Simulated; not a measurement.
RbNaF₂ as one 4-atom ordering (R-3m) on the rocksalt lattice, relaxed with r2SCAN in a PAW code. Space group R-3m (No. 166), trigonal; a = 3.574 Å, c = 18.205 Å in the conventional setting, 16.78 Å³ an atom. Na has 6 F at 2.40 Å; Rb has 6 F at 2.74 Å; F has 3 Na at 2.40 Å and 3 Rb at 2.74 Å.

The axes x, y and z are those of this cell:
```yaml
crystal:
  lattice:
    - [1.78683, 1.03162, 6.06827]
    - [-1.78683, 1.03162, 6.06827]
    - [0.00000, -2.06325, 6.06827]
  atoms:
    - { symbol: Na, position: [0.00000, 0.00000, 0.00000] }
    - { symbol: Rb, position: [0.50000, 0.50000, 0.50000] }
    - { symbol: F, position: [0.26547, 0.26547, 0.26547] }
    - { symbol: F, position: [0.73453, 0.73453, 0.73453] }
```

Unstrained: With PBE the gap is 5.848 eV and direct, at Γ. r2SCAN gives a direct gap of 6.590 eV at Γ. HSE06 gives a direct gap of 7.868 eV at Γ. Meshes: PBE 8×8×8, r2SCAN 8×8×8, HSE06 6×6×6. Strains are changes of length per length. After each strain the atoms were relaxed again with r2SCAN within the symmetry that the strain leaves, so tilts or polar shifts that break it weren't tested; points keep the names that they have in the unstrained zone. Values at 0 K without nuclear motion; spin polarisation is off, and the phase may be a hypothetical one.

(1) Apply epitaxial +4.07 % in the xy plane, free normal strain -3.23 %. How far does the gap move, against the unstrained cell?

## Answers

(1) PBE: the gap goes from 5.848 to 5.610 eV (-0.238 eV). r2SCAN: the gap goes from 6.590 to 6.331 eV (-0.259 eV). HSE06: the gap goes from 7.868 to 7.620 eV (-0.248 eV). The r2SCAN energy rises by 9.7 meV an atom.

Wall-clock times with 4 atoms in the input: PBE single point, 3.4 s on 4 threads; PBE band structure, 4.6 s on 2 threads; r2SCAN single point (2 runs), 8.4 to 9.2 s each on 2 to 4 threads; PBE relaxation, 27 s on 2 threads; r2SCAN relaxation, 43 s on 2 threads; HSE06 single point (2 runs), 2.7 to 3.4 min each on 2 to 4 threads. They ran on Arm Neoverse V1 (where recorded). This isn't a like-for-like benchmark. Some hosts were shared, so the times are rough. The program was a development build.
